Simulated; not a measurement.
The calculation used DFT PBE, scalar-relativistic, plane waves, PAW. Settings: cutoff 420 eV, Γ-centred meshes spaced at most about 0.3 Å⁻¹ (2π included), Gaussian smearing. No spin polarisation.

These are static total energies at zero pressure.

Two forms of Sn₃PbS₄ were relaxed alike.

A.

```
Sn Pb S
1.0
     6.22529   -4.14164    0.00000
     6.22529    4.14164    0.00000
    -1.23206    0.00000    4.01630
Sn Pb S
3 1 4
Direct
  0.98971 0.49687 0.06089
  0.00410 0.00410 0.39086
  0.49687 0.98971 0.06089
  0.49544 0.49544 0.39323
  0.27164 0.78161 0.93138
  0.22415 0.22415 0.61412
  0.72538 0.72538 0.61483
  0.78161 0.27164 0.93138
```

B.

```
Sn Pb S
1.0
     4.16619   -5.89109    0.00000
     4.16619    5.89109    0.00000
     0.00000    0.00000    4.16556
Sn Pb S
3 1 4
Direct
  0.00000 0.50000 0.00000
  0.00000 0.00000 0.50000
  0.50000 0.00000 0.00000
  0.50000 0.50000 0.50000
  0.75559 0.75559 0.00000
  0.75274 0.24726 0.50000
  0.24726 0.75274 0.50000
  0.24441 0.24441 0.00000
```

**Question.** Which would you expect to be lower, and how large is the difference?

**Answer.** A is lower, by 17 meV/atom. A has space group Cm (No. 8), 25.9 Å³/atom and a gap of 0.65 eV on its mesh; B has Sn and Pb ordered on rock salt sites, space group Cmmm (No. 65), 25.6 Å³/atom and a gap of 0.08 eV. Counting S atoms around Pb and Sn (those within 1.25 times the shortest such distance or 1.15 times the sum of covalent radii, 1.27 where that leaves under three; a plus sign parts nearer from farther groups; the shortest distance is added where it exceeds 1.18 times the sum of covalent radii; a slash parts the counts of unlike sites), A has Sn 1+4/3+2, Pb 5 and B has Sn 6 from 2.9 Å, Pb 6 from 3.0 Å. In A, around Sn on a site of symmetry 1 lie 3 S at 2.59–2.78 Å and 2 S at 3.15–3.19 Å; Pb has 1 S at 2.74 Å and 4 S at 2.97–3.03 Å; around S on a site of symmetry 1 lie 1 Sn at 2.59 Å, 2 Sn at 2.87–3.00 Å and 2 Pb at 2.97–3.03 Å; 3 more sites not described. In B, around Sn on a site of symmetry 2/m lie 6 S at 2.95 Å; Pb is surrounded by 6 S at 2.98 Å; around S on a site of symmetry 2mm lie 4 Sn at 2.91–2.95 Å and 2 Pb at 2.98 Å; 2 more sites not described. Origin: A, invented, then shaken at random and relaxed again; B, invented. Shaken at random and relaxed again, A came back. Shaken at random and relaxed again, B falls into A, 17 meV/atom lower, so it is a saddle point or a shallow minimum. The lowest form computed isn't among them: it has space group Pm (No. 6), 26.1 Å³/atom and lies 11 meV/atom below the best shown. Checks on A: phonons real on a 1×1×2 q mesh, imaginary between its points (to 34i cm⁻¹, which can come from the interpolation). Checks on B: imaginary modes on a 1×1×2 q mesh (to 101i cm⁻¹).

Weakly bound directions are ill-defined at this level, which has no dispersion term (Cm), and this can change margins and order among such cells. These runs have no spin–orbit coupling, which can matter for Pb. Kohn–Sham gaps at this level usually fall short of measured ones. The missing spin–orbit coupling can work the other way here. Some candidate types were left out of the draw beforehand, so a known form may be missing.
